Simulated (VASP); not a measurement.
# BeS: convergence, response to an epitaxial strain

BeS, F-43m (no. 216), 8 atoms in the cell. PBE, relaxations at fixed in-plane lattice; PAW potentials S, Be (PBE set). VASP 6.6.1.

Wanted: D ln c / d ln a, c relaxed at each in-plane lattice within 0.03 d ln c / d ln a; biaxial modulus within 3 %.

The series start from Cutoff ENCUT (eV): 350; k mesh: 4 × 4 × 4; EDIFFG: -0.002; Largest in-plane strain: 0.02. Each series keeps the choices made before it, and each single choice may use up half of a tolerance. Times cover all steps of a run.

## Cutoff ENCUT (eV)

| Cutoff ENCUT (eV) | D ln c / d ln a, c relaxed at each in-plane lattice (d ln c / d ln a) | Biaxial modulus (GPa) |
|---|---|---|
| 250 | -0.791 | 174.3 |
| 300 | -0.773 | 172 |
| 350 | -0.770 | 171.3 |
| 400 | -0.772 | 171.4 |
| 450 (reference) | -0.772 | 171.5 |

Chosen: 300, the loosest value from which every tighter one stays within half of the tolerance.

## k mesh

| k mesh | D ln c / d ln a, c relaxed at each in-plane lattice (d ln c / d ln a) | Biaxial modulus (GPa) | Time (s) |
|---|---|---|---|
| 2 × 2 × 2 | -0.777 | 171.5 | 77 |
| 3 × 3 × 3 | -0.771 | 172.2 | 79 |
| 4 × 4 × 4 | -0.773 | 172 | 104 |
| 5 × 5 × 5 | -0.771 | 172 | 113 |
| 6 × 6 × 6 (reference) | -0.770 | 172 | 179 |

Chosen: 2 × 2 × 2.

## EDIFFG

| EDIFFG | D ln c / d ln a, c relaxed at each in-plane lattice (d ln c / d ln a) | Biaxial modulus (GPa) | Time (s) |
|---|---|---|---|
| -0.05 | -0.720 | 175 | 67 |
| -0.02 | -0.765 | 172.2 | 77 |
| -0.01 | -0.765 | 172.2 | 80 |
| -0.005 | -0.773 | 171.7 | 78 |
| -0.002 | -0.777 | 171.5 | 77 |
| -0.0005 (reference) | -0.781 | 171.3 | 115 |

Chosen: -0.005.

## Largest in-plane strain

| Largest in-plane strain | D ln c / d ln a, c relaxed at each in-plane lattice (d ln c / d ln a) | Biaxial modulus (GPa) | Time (s) |
|---|---|---|---|
| 0.03 | -0.772 | 172 | 79 |
| 0.02 | -0.773 | 171.7 | 78 |
| 0.01 | -0.769 | 172.4 | 76 |
| 0.005 (reference) | -0.771 | 172.1 | 78 |

Chosen: 0.03.

## All choices together

| Input | D ln c / d ln a, c relaxed at each in-plane lattice (d ln c / d ln a) | Biaxial modulus (GPa) |
|---|---|---|
| only the atoms relax, so c stays (naive) | 0.000 | 218.1 |
| chosen settings | -0.772 | 172 |
| reference settings throughout | -0.774 | 170.8 |

The tolerance is met.

## The input

INCAR.step1:
```
ALGO = Normal
EDIFF = 1E-8
EDIFFG = -0.002
ENCUT = 300
IBRION = 2
ISIF = 3
ISMEAR = 0
KPAR = 4
LASPH = T
LCHARG = F
LREAL = F
LWAVE = F
NELM = 100
NSW = 60
POTIM = 0.5
PREC = Accurate
SIGMA = 0.05
```

INCAR.step2, as INCAR.step1 but for:
```
- EDIFFG = -0.002
+ EDIFFG = -0.005
+ LATTICE_CONSTRAINTS = .FALSE. .FALSE. .TRUE.
```

KPOINTS:
```
Automatic mesh
0
Gamma
  2 2 2
  0 0 0
```

POSCAR.step1:
```
BeS
1.0
    4.8500000000      0.0000000000      0.0000000000
    0.0000000000      4.8500000000      0.0000000000
    0.0000000000      0.0000000000      4.8500000000
S Be
4 4
Direct
    0.2500000000      0.2500000000      0.2500000000
    0.2500000000      0.7500000000      0.7500000000
    0.7500000000      0.2500000000      0.7500000000
    0.7500000000      0.7500000000      0.2500000000
    0.0000000000      0.0000000000      0.0000000000
    0.0000000000      0.5000000000      0.5000000000
    0.5000000000      0.0000000000      0.5000000000
    0.5000000000      0.5000000000      0.0000000000
```

POSCAR.step2:
```
BeS
1.0
    4.8826255959      0.0000000000      0.0000000000
    0.0000000000      4.8826255959      0.0000000000
    0.0000000000      0.0000000000      4.8826255959
S Be
4 4
Direct
    0.2500000000      0.2500000000      0.2500000000
    0.2500000000      0.7500000000      0.7500000000
    0.7500000000      0.2500000000      0.7500000000
    0.7500000000      0.7500000000      0.2500000000
    0.0000000000      0.0000000000      0.0000000000
    0.0000000000      0.5000000000      0.5000000000
    0.5000000000      0.0000000000      0.5000000000
    0.5000000000      0.5000000000      0.0000000000
```

POSCAR.step4:
```
BeS
1.0
    4.7361468280      0.0000000000      0.0000000000
    0.0000000000      4.7361468280      0.0000000000
    0.0000000000      0.0000000000      4.8826255959
S Be
4 4
Direct
    0.2500000000      0.2500000000      0.2500000000
    0.2500000000      0.7500000000      0.7500000000
    0.7500000000      0.2500000000      0.7500000000
    0.7500000000      0.7500000000      0.2500000000
    0.0000000000      0.0000000000      0.0000000000
    0.0000000000      0.5000000000      0.5000000000
    0.5000000000      0.0000000000      0.5000000000
    0.5000000000      0.5000000000      0.0000000000
```

POSCAR.step6:
```
BeS
1.0
    4.8093862119      0.0000000000      0.0000000000
    0.0000000000      4.8093862119      0.0000000000
    0.0000000000      0.0000000000      4.8826255959
S Be
4 4
Direct
    0.2500000000      0.2500000000      0.2500000000
    0.2500000000      0.7500000000      0.7500000000
    0.7500000000      0.2500000000      0.7500000000
    0.7500000000      0.7500000000      0.2500000000
    0.0000000000      0.0000000000      0.0000000000
    0.0000000000      0.5000000000      0.5000000000
    0.5000000000      0.0000000000      0.5000000000
    0.5000000000      0.5000000000      0.0000000000
```

POSCAR.step8:
```
BeS
1.0
    4.9558649798      0.0000000000      0.0000000000
    0.0000000000      4.9558649798      0.0000000000
    0.0000000000      0.0000000000      4.8826255959
S Be
4 4
Direct
    0.2500000000      0.2500000000      0.2500000000
    0.2500000000      0.7500000000      0.7500000000
    0.7500000000      0.2500000000      0.7500000000
    0.7500000000      0.7500000000      0.2500000000
    0.0000000000      0.0000000000      0.0000000000
    0.0000000000      0.5000000000      0.5000000000
    0.5000000000      0.0000000000      0.5000000000
    0.5000000000      0.5000000000      0.0000000000
```

POSCAR.step10:
```
BeS
1.0
    5.0291043638      0.0000000000      0.0000000000
    0.0000000000      5.0291043638      0.0000000000
    0.0000000000      0.0000000000      4.8826255959
S Be
4 4
Direct
    0.2500000000      0.2500000000      0.2500000000
    0.2500000000      0.7500000000      0.7500000000
    0.7500000000      0.2500000000      0.7500000000
    0.7500000000      0.7500000000      0.2500000000
    0.0000000000      0.0000000000      0.0000000000
    0.0000000000      0.5000000000      0.5000000000
    0.5000000000      0.0000000000      0.5000000000
    0.5000000000      0.5000000000      0.0000000000
```

Commands (each step's output is kept before the next begins):
```
cat potpaw_PBE.64/S/POTCAR potpaw_PBE.64/Be/POTCAR > POTCAR
cp INCAR.step1 INCAR
cp POSCAR.step1 POSCAR
mpirun -np 4 vasp_std > vasp.out
# POSCAR: the relaxed cell with a and b scaled by 1
cp INCAR.step2 INCAR
cp POSCAR.step2 POSCAR
mpirun -np 4 vasp_std > vasp.out
cp CONTCAR POSCAR
mpirun -np 4 vasp_std > vasp.out
# POSCAR: the relaxed cell with a and b scaled by 0.97
cp POSCAR.step4 POSCAR
mpirun -np 4 vasp_std > vasp.out
cp CONTCAR POSCAR
mpirun -np 4 vasp_std > vasp.out
# POSCAR: the relaxed cell with a and b scaled by 0.985
cp POSCAR.step6 POSCAR
mpirun -np 4 vasp_std > vasp.out
cp CONTCAR POSCAR
mpirun -np 4 vasp_std > vasp.out
# POSCAR: the relaxed cell with a and b scaled by 1.015
cp POSCAR.step8 POSCAR
mpirun -np 4 vasp_std > vasp.out
cp CONTCAR POSCAR
mpirun -np 4 vasp_std > vasp.out
# POSCAR: the relaxed cell with a and b scaled by 1.03
cp POSCAR.step10 POSCAR
mpirun -np 4 vasp_std > vasp.out
cp CONTCAR POSCAR
mpirun -np 4 vasp_std > vasp.out
```

The chosen input took VASP 6.6.1 79 s on 4 cores (AMD EPYC 9R14 (Zen 4)), a shared host.

## An input that fails: the whole cell relaxes, so the strain is gone

It runs to its end, but against the unchanged starting input it is off by 0.769 d ln c / d ln a in the D ln c / d ln a, c relaxed at each in-plane lattice, 100 % in the biaxial modulus.

Changes against the starting input:
```
(steps 2 and 3 and 4 and 5 and 6 and 7 and 8 and 9 and 10 and 11)
- LATTICE_CONSTRAINTS = .FALSE. .FALSE. .TRUE.
```
